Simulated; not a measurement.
input.yaml

```yaml
crystal:
  lattice:
    - [-1.5568926329, 1.5568926329, 1.5568926329]
    - [1.5568926329, -1.5568926329, 1.5568926329]
    - [1.5568926329, 1.5568926329, -1.5568926329]
  atoms:
    - { symbol: V, position: [0.0, 0.0, 0.0] }
hamiltonian:
  xc: pbe
  pseudopotentials:
    kind: paw
    paw:
      V: "pseudopotentials/V.paw"
basis:
  ecutwfc: 420
  fft_grid_basis: typed
kpoints:
  mp_grid: { grid: [24, 24, 24], shift: [0, 0, 0] }
magnetization:
  spin_polarized: false
scf:
  occupations: { method: fermi_dirac, width: 0.1 }
output:
  stress: true
```

and its output:

```
Engine: dft, x86_64-unknown-linux-gnu
Pseudopotentials: kind: paw
Pseudopotential: V, paw, valence charge 13, recommended cutoff 420 eV (normal) 
Functional definition: PBE
  parameter kappa = 0.804
  parameter beta = 0.06672455060314922
  exchange = pbe_x(kappa = kappa, mu = beta*pi^2/3)
  correlation = pbe_c(beta = beta)
Crystal: 1 atoms, lattice volume = 15.095 Å³
Basis set: ecut = 420 eV, 321 PW (Γ)
Bands: 11, of which v1, the nominal top of the filled ones, is band 7 counted from 1 (6 counted from 0)
Symmetry: 48 space group operations
Space group: Im-3m (ITA 229), of the structure as read, at distance tolerance 2.5e-5 Å
k-points: 413 of 13824
Non-local potential: V, projectors of the file, l = 0: 3, l = 1: 2, l = 2: 3, l = 3: 1
PAW form: soft (Blöchl's): semilocal exchange-correlation on the pseudo side does not see the compensation charge
PAW one-centre angular grid: V, 590 points (default); XC on 64 Gauss nodes
Initial density: superposition of atomic densities (neutral atoms: chi_scale 0, normalization atom), corrected by the library's trained network
Initial wavefunctions: pseudopotential atomic-orbital guess
Functional: x = pbe(κ = 0.804, μ = 0.2195149727645171), c = pbe(β = 0.06672455060314922)
SCF iter   1: F=—  HF=-2912.349351 eV  |F-HF|=—  |Δ(HF+E_count)|=         —  Δρ=2.14e-3  dr2=3.69e-4  ethr=1.77e-3  ⟨swp⟩=4.0  Hψ=22700  notcnv=0
SCF iter   2: F=—  HF=-2912.349215 eV  |F-HF|=—  |Δ(HF+E_count)|=   1.36e-4  Δρ=9.77e-4  dr2=6.14e-5  ethr=2.84e-6  ⟨swp⟩=1.1  Hψ=7933  notcnv=0
SCF iter   3: F=—  HF=-2912.349239 eV  |F-HF|=—  |Δ(HF+E_count)|=   2.36e-5  Δρ=1.07e-4  dr2=6.70e-7  ethr=4.72e-7  ⟨swp⟩=2.4  Hψ=5526  notcnv=0
iter 4 did not close the SCF: its close was put off for the readings that it lacked (scf_convergence_deferred on its scf_iter line)
SCF iter   4: F=-2912.349239 eV  HF=-2912.349239 eV  |F-HF|=2.23e-8  |Δ(HF+E_count)|=   3.33e-7  Δρ=1.91e-5  dr2=4.74e-8  ethr=5.16e-9  ⟨swp⟩=2.1  Hψ=7316  notcnv=0
iter 5 did not close the SCF: its close was put off for the readings that it lacked (scf_convergence_deferred on its scf_iter line)
SCF iter   5: F=-2912.349239 eV  HF=-2912.349239 eV  |F-HF|=6.18e-10  |Δ(HF+E_count)|=   8.05e-9  Δρ=3.09e-6  dr2=9.23e-10  ethr=3.64e-10  ⟨swp⟩=1.3  Hψ=4704  notcnv=0
SCF iter   6: F=-2912.349239 eV  HF=-2912.349239 eV  |F-HF|=3.18e-12  |Δ(HF+E_count)|=  2.02e-10  Δρ=4.25e-7  dr2=9.19e-12  ethr=7.10e-12  ⟨swp⟩=1.0  Hψ=12546  notcnv=0
SCF 1 converged in 6 iterations: F = -2912.349239 eV  dr2 = 9.19e-12
SCF converged after 6 iterations
Free energy (F): -2912.349239 eV
Harris-Foulkes:  -2912.349239 eV  (|F-HF|=3.18e-12)
Internal energy: -2912.284820 eV  (E = F + TS)
E sigma→0 (E₀):  -2912.317029 eV
Entropy (-TS):   -0.064419 eV (-64.419 meV/atom)
Fermi energy:    14.470709 eV
--- Per-component energies (eV) ---
  E_band       = -172.178093
  E_kinetic    = 333.342022
  E_local      = -973.228700  (includes V_loc(G=0)·N_el)
  E_nonlocal   = -45.922041
  E_hartree    = 437.212541
  E_xc         = -129.455592
  E_vxc        = -164.015271  (∫ρ·V_xc dr)
  E_paw        = -1112.134529  (= ΣΔE_a)
  E_vpaw       = -196.779347  (= ΣTr[D̂ρ^β])
  E_aug_tail   = 0.000264  (compensation charges beyond the density's cutoff)
  E_ewald      = -1422.098784
  E_smearing   = -0.064419  (= −TS)
  E_closure    = 0.000000  (closes the sum)
  Σ components = -2912.349239   (vs F -2912.349239, Δ=0.00e0)
--- Stress (GPa, compression-positive) ---
      -16.414227      -0.000000       0.000000
        0.000000     -16.414227       0.000000
       -0.000000       0.000000     -16.414227
  P = ⅓ Tr σ = -16.4142 GPa (-164.142 kbar)
```

The PBE equation of state behind this took 5 s of wall time on one thread (processor not recorded). The program was a development build.
